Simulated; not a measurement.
ScAlN2, ordered on the wurtzite lattice (P3m1) with 4 atoms a cell at its r2SCAN geometry, run at 2 levels of theory. Spin-unpolarised throughout. Whether this structure exists isn't addressed.

The r2SCAN input:
```yaml
crystal:
  lattice:
    - [3.3222976056, 0.0, 0.0]
    - [-1.6611488028, 2.8771941254, 0.0]
    - [0.0, 0.0, 5.1666431254]
  atoms:
    - { symbol: Al, position: [0.3333333333, 0.6666666667, -0.0010057898] }
    - { symbol: Sc, position: [0.6666666667, 0.3333333333, 0.4856997084] }
    - { symbol: "N", position: [0.3333333333, 0.6666666667, 0.3620601103] }
    - { symbol: "N", position: [0.6666666667, 0.3333333333, 0.9032459711] }
kpoints:
  mp_grid: { grid: [12, 12, 6] }
  band_path:
    path:
      - [0.0, 0.0, 0.0]
      - [0.5, 0.0, 0.0]
      - [0.3333333333, 0.3333333333, 0.0]
      - [0.0, 0.0, 0.5]
      - [0.5, 0.0, 0.5]
      - [0.3333333333, 0.3333333333, 0.5]
    npoints: 1
hamiltonian:
  xc: r2scan
scf:
  occupations: { method: fixed }
  n_extra_bands: 5
output:
  forces: true
  stress: true
  eigenvalues: true
```

Main results, then, where recorded, the levels near the gap in eV from the Fermi energy (columns number the bands from 0), one row a point of the path (Γ, M, K, A, L, H):
```
Crystal: 4 atoms, lattice volume = 49.387 Å³
Symmetry: 6 space group operations
Space group: P3m1 (ITA 156)
```
```
Basis set: ecut = 500 eV, 1243 PW (Γ)
k-points: 100 of 864 (time reversal used)
SCF 1 converged in 8 iterations: F = -3457.257376 eV  dr2 = 4.14e-9
Free energy (F): -3457.257376 eV
Fermi energy:    7.621272 eV
--- Forces (eV/Å), atoms counted from 1 ---
  atom   1  Al      0.00000      0.00000      0.00048
  atom   2  Sc      0.00000      0.00000      0.00393
  atom   3  N       0.00000      0.00000    -0.00373
  atom   4  N       0.00000      0.00000    -0.00083
--- Stress (GPa, compression-positive) ---
        0.013534       0.000000       0.000000
        0.000000       0.013534       0.000000
        0.000000       0.000000      -0.017321
  P = ⅓ Tr σ = 0.0032 GPa (0.032 kbar)
```
```tsv
band_8	band_9	band_10	band_11	band_12	band_13	band_14
-1.536	-0.647	-0.647	-0.345	3.793	5.526	5.526
-1.962	-1.554	-0.553	-0.272	4.113	5.419	6.092
-2.127	-1.464	-1.392	-0.062	3.651	5.656	5.739
-1.602	-1.424	-0.628	-0.628	5.422	5.864	5.864
-1.818	-1.729	-0.282	-0.243	4.244	5.332	6.149
-2.181	-1.260	-0.860	0.000	3.610	5.100	6.296
```

With r2SCAN the gap is 3.61 eV and direct, at H.

PBE0. Against the first input these blocks differ (the band path and keys that only write files left aside):
```yaml
kpoints:
  mp_grid: { grid: [6, 6, 4] }
hamiltonian:
  xc: pbe0
```

```
Basis set: ecut = 420 eV, 965 PW (Γ)
k-points: 24 of 144 (time reversal used)
SCF 1 stopped early in 3 iterations: F = -3446.983029 eV  dr2 = 2.02e-4
SCF 2 stopped early in 7 iterations: F = -3448.188778 eV  dr2 = 2.96e-6
hybrid outer 1: dexx = +2.340e-2 eV, tail = 3.63e-5 eV
SCF 3 converged in 6 iterations: F = -3448.188737 eV  dr2 = 9.94e-10
hybrid outer 2: dexx = +1.973e-6 eV, tail = 1.75e-8 eV, Δε = 2.31e-3 eV, ΔF = 5.92e-3 eV/Å
Free energy (F): -3448.188737 eV
Fermi energy:    6.649457 eV
--- Forces (eV/Å), atoms counted from 1 ---
  atom   1  Al      0.00000      0.00000      0.05092
  atom   2  Sc      0.00000      0.00000    -0.04280
  atom   3  N       0.00000      0.00000      0.08694
  atom   4  N       0.00000      0.00000    -0.09492
--- Stress (GPa, compression-positive) ---
       -0.593090       0.000000       0.000000
        0.000000      -0.593090       0.000000
        0.000000       0.000000      -0.871292
  P = ⅓ Tr σ = -0.6858 GPa (-6.858 kbar)
```
```tsv
band_8	band_9	band_10	band_11	band_12	band_13	band_14
-1.642	-0.598	-0.598	-0.342	5.190	7.511	7.511
-2.164	-1.604	-0.572	-0.332	5.750	7.022	7.965
-2.250	-1.582	-1.543	-0.096	5.256	7.482	7.605
-1.705	-1.566	-0.587	-0.587	6.923	7.895	7.895
-1.878	-1.793	-0.324	-0.260	5.884	6.848	7.955
-2.394	-1.419	-0.848	0.000	5.245	6.865	8.270
```

With PBE0 the valence top lies at H and the conduction bottom at Γ, 5.19 eV higher; the smallest vertical gap, at H, is 5.24 eV. The mean pressure at these positions is -0.7 GPa, compression counted positive. (The program warns that its thresholds are loose for a hybrid's stress.)

Small level splittings and stresses of the hybrids carry the error of their coarser meshes.

Totals of different functionals can't be compared.

Wall time of the runs with 4 atoms in the input: PBE band structure, 5.2 s; r2SCAN single point, 11 s; PBE relaxation, 20 s; r2SCAN relaxation, 24 s; PBE0 single point, 52 s. They ran on 2 threads of Arm Neoverse V2. Launch command: `dft run input.yaml --threads 2 --pin off --max-ram 2211MiB --backend cpu --events-out ev --progress --plain --runs-dir out`. The times give a sense of scale, and aren't a controlled comparison. The hosts were shared, so the times are rough. The program was a development build.
